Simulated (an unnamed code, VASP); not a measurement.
## Sb: VASP beside the unnamed code

INCAR

```
ALGO = Normal
EDIFF = 1E-6
EDIFFG = -0.04
ENCUT = 600
GGA = PE
IBRION = 2
ISIF = 3
ISMEAR = 0
LASPH = True
LCHARG = False
LREAL = False
LWAVE = False
NELM = 100
NSW = 90
PREC = Accurate
SIGMA = 0.1
```

File KPOINTS:

```
k-points
0
Gamma
  4 4 4
```

The input POSCAR:

```
Sb
1.0
    5.5600000000      0.0000000000      0.0000000000
    0.0000000000      5.5600000000      0.0000000000
    0.0000000000      0.0000000000      5.5600000000
Sb
7
Direct
    0.5000000000      0.5000000000      0.0000000000
    0.0000000000      0.5000000000      0.5000000000
    0.5000000000      0.0000000000      0.5000000000
    0.5000000000      0.5000000000      0.5000000000
    0.5000000000      0.0000000000      0.0000000000
    0.0000000000      0.5000000000      0.0000000000
    0.0000000000      0.0000000000      0.5000000000
```

Input for the unnamed code:

```yaml
crystal:
  lattice:
    - [5.56, 0.0, 0.0]
    - [0.0, 5.56, 0.0]
    - [0.0, 0.0, 5.56]
  atoms:
    - { symbol: Sb, position: [0.5, 0.5, 0.0] }
    - { symbol: Sb, position: [0.0, 0.5, 0.5] }
    - { symbol: Sb, position: [0.5, 0.0, 0.5] }
    - { symbol: Sb, position: [0.5, 0.5, 0.5] }
    - { symbol: Sb, position: [0.5, 0.0, 0.0] }
    - { symbol: Sb, position: [0.0, 0.5, 0.0] }
    - { symbol: Sb, position: [0.0, 0.0, 0.5] }
basis:
  ecutwfc: 420
kpoints:
  mp_grid: { grid: [4, 4, 4] }
hamiltonian:
  xc: pbe
scf:
  occupations: { method: gaussian, width: 0.1 }
  lower_state_search: "off"
output:
  forces: true
  stress: true
  eigenvalues: true
relax:
  adjacent_minimum: "off"
  f_tol: 0.04
  max_steps: 70
  cell: { stress_tol: 0.4 }
```

Alike in both runs: task relaxation of cell and atoms; functional PBE; k mesh 4 × 4 × 4; occupations gaussian, width 0.1 eV; no spin polarisation.

```csv
,VASP,unnamed code
version,VASP 6.6.1,unnamed code
potentials or method,"VASP PAW PBE potentials, release 64 (Sb)","scalar-relativistic, plane waves, PAW"
plane-wave cutoff (eV),600,420
valence electrons in the cell,35,105
```

VASP gave:

| Property | Result |
| --- | --- |
| gap on the k mesh at the Fermi level, each at its own relaxed structure (eV) | none |
| relaxed volume (Å³/atom) | 32.48 |
| relaxed cell length with the largest relative difference (Å) | 6.103 |
| energy change over the relaxation (meV/atom) | -505 |

Problem. What did the unnamed code give for the same quantities?

Solution. gap on the k mesh at the Fermi level, each at its own relaxed structure (eV): none; relaxed volume (Å³/atom): 32.29; relaxed cell length with the largest relative difference (Å): 6.091; energy change over the relaxation (meV/atom): -498.

A gap of «none» marks a metal or a gap that the smearing closes. The two sets of potentials don't hold the same shells in valence.

Caveats: the volume moved by over 15 % (VASP). The runs have no spin-orbit coupling, so splittings on Sb are missing.

Time and hardware:

|  | VASP | unnamed code |
| --- | --- | --- |
| wall time | not given | 28 s |
| run on | 1 core | 1 thread |
| processor | Intel Xeon Platinum 8259CL (Skylake/Cascade Lake) | Intel Xeon 6975P-C (Granite Rapids) |
| launch command | `mpirun -np 1 vasp_std > vasp.out` | `dft run input.yaml --threads 1 --pin off --max-ram 2048MiB --backend cpu --events-out ev --progress --plain --runs-dir out` |

Each time is that of a single run on a shared host, so it is rough. The unnamed code's time covers its whole relaxation, of 6 steps. The unnamed code was a development build. These times show the scale of the cost.
